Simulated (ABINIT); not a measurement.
Runs of ABINIT 10.8.3 (patched build) on TiP. It takes space group F-43m (No. 216, cubic). The conventional cell has a = 5.551 Å, b = 5.551 Å, c = 5.551 Å, α = 90.00°, β = 90.00°, γ = 90.00°. Ti (site symmetry -43m) has 4 P at 2.40 Å as nearest neighbours. P (site symmetry -43m) has 4 Ti at 2.40 Å as nearest neighbours. The cell was built by a generator and needn't be a form met in nature.

```tsv
task	level	potentials or basis	k mesh	cutoff (eV)	electron-positron correlation	fine-grid cutoff	stop of the response cycle (tolvrs)	acoustic sum rule (asr)	gap on the mesh (eV)	pressure (GPa)
single point	PW91	PseudoDojo NC SR PBE v0.5 standard	6 × 6 × 6	1034	-	-	-	-	none	-0.1
positron lifetime	PBEsol	JTH PAW PBE v2.0	6 × 6 × 6	408	Sterne-Kaiser GGA	816.342 eV	-	-	none	-2.7
phonons	PBEsol	unnamed-code PAW PBE default generated set, frozen core	4 × 4 × 4, with 4 shifts	419	-	838.111 eV	1e-09	1	-	-2.8
single point	PBEsol	unnamed-code PAW PBE default generated set, frozen core	6 × 6 × 6	419	-	838.111 eV	-	-	none	-2.8
phonons	PW91	PseudoDojo NC SR PBE v0.5 standard	4 × 4 × 4, with 4 shifts	1034	-	-	1e-08	2	-	(a)
```

Alike in all rows: no spin polarisation; cell as given; smearing fermi-dirac 0.05 eV.

**Question.** Estimate the missing entries.

**Answer.** (a) 0.0.

Caveats: the PAW data sets were made with another functional, which shifts forces and pressure a little (some runs); this build's PW91 may differ from other programs' (some runs); the potentials were made for another functional, which shifts forces and pressure (some runs); the mesh is coarse for a metal's response (some runs); the PAW basis is incomplete for the positron (some runs).

A k mesh can miss the band edges.

A gap of «none» marks a metal or a gap under the smearing width.

Not every run made on this cell is shown here.

Time and hardware: 5 timed runs behind this took 6 s to 6.1 min of wall time each (median 30 s), on one thread of Arm Neoverse V1 or Intel Xeon 6975P-C (Granite Rapids). Of these: PW91 single point (2 atoms), 27 s; PBEsol single point (2 atoms), 30 s; PBEsol phonon run, 4.7 min; PW91 phonon run, 6.1 min. Each time covers all that its run computed. The hosts were shared with other jobs.
